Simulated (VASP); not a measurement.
# SiO2 in VASP 6.6.1, single-point calculation

INCAR

```
ISMEAR = -1
NBANDS = 15
LWAVE = .FALSE.
GGA = PE
ISIF = 2
IBRION = -1
PREC = Accurate
NELECT = 16.02
ENCUT = 520
NELM = 120
LREAL = .FALSE.
NSW = 0
LCHARG = .FALSE.
LASPH = .TRUE.
EDIFF = 1E-7
SIGMA = 0.005
```

KPOINTS

```
KPOINTS created by Atomic Simulation Environment
0
Gamma
8 8 8
0 0 0
```

POSCAR

```
Si O
 1.0000000000000000
    -0.0180000000000000    2.2475999999999998    2.2343999999999999
     2.2707999999999999   -0.0466000000000000    2.2629999999999999
     2.2621000000000002    2.2675000000000001   -0.0379000000000000
 Si  O
   1   2
Cartesian
  2.2746135400000003  2.1591989200000001  4.3070690000000003
  1.1684266700000001  1.2246049100000000  0.7672544500000000
  3.3937801099999998  3.4758940500000000  3.1695813899999998
```

The recommended PBE PAW datasets give the neutral cell 16 valence electrons.

Command

```
mpirun -np 1 vasp_std
```

OSZICAR

```
N       E                     dE             d eps       ncg     rms          rms(c)
DAV:   1     0.520962801376E+02    0.52096E+02   -0.86971E+03  8024   0.101E+03
DAV:   2    -0.201329953611E+02   -0.72229E+02   -0.65548E+02 10175   0.221E+02
DAV:   3    -0.222747653472E+02   -0.21418E+01   -0.21358E+01  9669   0.364E+01
DAV:   4    -0.222822265150E+02   -0.74612E-02   -0.74607E-02  9858   0.257E+00
DAV:   5    -0.222822655742E+02   -0.39059E-04   -0.39059E-04  9669   0.177E-01    0.114E+01
DAV:   6    -0.194381554588E+02    0.28441E+01   -0.55505E+00  8283   0.219E+01    0.425E+00
DAV:   7    -0.194408650711E+02   -0.27096E-02   -0.26959E-01 10327   0.424E+00    0.179E+00
DAV:   8    -0.194371602040E+02    0.37049E-02   -0.15711E-02  8486   0.134E+00    0.518E-01
DAV:   9    -0.194385342334E+02   -0.13740E-02   -0.27007E-03  9382   0.519E-01    0.168E-01
DAV:  10    -0.194387536485E+02   -0.21942E-03   -0.41021E-04  8997   0.166E-01    0.345E-02
DAV:  11    -0.194387670665E+02   -0.13418E-04   -0.18376E-05 10488   0.500E-02    0.936E-03
DAV:  12    -0.194387696850E+02   -0.26185E-05   -0.68613E-06  8927   0.248E-02    0.564E-03
DAV:  13    -0.194387708402E+02   -0.11551E-05   -0.21942E-06  8920   0.119E-02    0.259E-03
DAV:  14    -0.194387708770E+02   -0.36889E-07   -0.58472E-08  8331   0.234E-03
   1 F= -.19438771E+02 E0= -.19438752E+02  d E =-.387166E-04
```

Standard output (part)

```
POSCAR found type information on POSCAR SiO
 POSCAR found :  2 types and       3 ions
 LDA part: xc-table for (Slater+PW92), standard interpolation
 POSCAR, INCAR and KPOINTS ok, starting setup
 WAVECAR not read
 entering main loop
 the old and the new charge density differ
    0.114E+01
```

From OUTCAR

```
k-points           NKPTS =    260   k-points in BZ     NKDIM =    260   number of bands    NBANDS=     15

   NELECT =      16.0200    total number of electrons

   dimension x,y,z NGX =    24 NGY =   24 NGZ =   24
   dimension x,y,z NGXF=    48 NGYF=   48 NGZF=   48

  energy-cutoff  :      520.00
  volume of cell :       23.53
      direct lattice vectors                 reciprocal lattice vectors
    -0.018000000  2.247600000  2.234400000    -0.217982704  0.221195733  0.223288928
     2.270800000 -0.046600000  2.263000000     0.218921834 -0.214760196  0.217792521
     2.262100000  2.267500000 -0.037900000     0.220568769  0.217346260 -0.216853391

 k-points in reciprocal lattice and weights: KPOINTS created by Atomic Simulation Env
   0.00000000  0.00000000  0.00000000       0.002
   0.12500000  0.00000000  0.00000000       0.004
   0.25000000  0.00000000  0.00000000       0.004
   0.37500000  0.00000000  0.00000000       0.004
   0.50000000  0.00000000  0.00000000       0.002
   0.00000000  0.12500000 -0.00000000       0.004
   0.12500000  0.12500000 -0.00000000       0.004
   0.25000000  0.12500000  0.00000000       0.004
   ...

 E-fermi :  11.8065

 k-point     1 :       0.0000    0.0000    0.0000
  band No.  band energies     occupation
      1     -13.5082      2.00000
      2      -6.6987      2.00000
      3       3.2646      2.00000
      4       3.4442      2.00000
      5       3.8947      2.00000
      6       6.4120      2.00000
      7       7.5132      2.00000
      8       7.7093      2.00000
      9      11.3622      2.00000
     10      14.5329      0.00000
     11      15.3829      0.00000
     12      16.5268      0.00000
     13      21.8942      0.00000
     14      22.2830      0.00000
     15      23.9743      0.00000

 k-point     2 :       0.1250    0.0000    0.0000
  band No.  band energies     occupation
      1     -13.2918      2.00000
      2      -6.9762      2.00000
      3       3.2385      2.00000
      4       3.4621      2.00000
      5       3.7690      2.00000
      6       6.1801      2.00000
      7       6.7575      2.00000
      8       7.3403      2.00000
      9      12.1925      0.00000
     10      14.8724      0.00000
     11      15.7715      0.00000
     12      16.9441      0.00000
     13      22.3066      0.00000
     14      22.6195      0.00000
     15      24.8691      0.00000

 k-point     3 :       0.2500    0.0000    0.0000
  band No.  band energies     occupation
      1     -12.6664      2.00000
      2      -7.7564      2.00000
      3       3.1354      2.00000
      4       3.4890      2.00000
      5       3.6190      2.00000
      6       5.2266      2.00000
      7       5.8672      2.00000
      8       6.6108      2.00000
      9      13.2726      0.00000
     10      16.1993      0.00000
     11      16.9047      0.00000
     12      18.0997      0.00000
     13      23.1235      0.00000
     14      23.3990      0.00000
     15      26.1466      0.00000

 ...

  Total        1.2768853      1.3153423      4.0069336     -0.4594041     -0.7504690      0.0018490
  in kB       86.9365036     89.5548394    272.8113395    -31.2784457    -51.0955419      0.1258863
  external PRESSURE =     149.7675608 kB  Pullay stress =       0.0000000 kB

 POSITION                                       TOTAL-FORCE (eV/Angst)
 -----------------------------------------------------------------------------------
      2.27461      2.15920      4.30707         0.605862      0.688323     -0.279970
      1.16843      1.22460      0.76725        -0.914274     -0.331300      2.443514
      3.39378      3.47589      3.16958         0.308412     -0.357023     -2.163544
 -----------------------------------------------------------------------------------
    total drift:                                0.000115     -0.000121      0.000021

  FREE ENERGIE OF THE ION-ELECTRON SYSTEM (eV)
  ---------------------------------------------------
  free  energy   TOTEN  =       -19.4387708770 eV

  energy  without entropy=      -19.4387321605  energy(sigma->0) =      -19.43875152
```

It converged. Results: pressure 15.0 GPa; largest force 2.63 eV/Å.

The cell is charged and sits in a uniform background.

On sound settings PBE gives a gap of 1.58 eV on its mesh and a pressure of 12.3 GPa for the intended cell.

The run took about 24 s on one core of a shared host (Intel Xeon 6975P-C) and held 0.19 GiB at most.
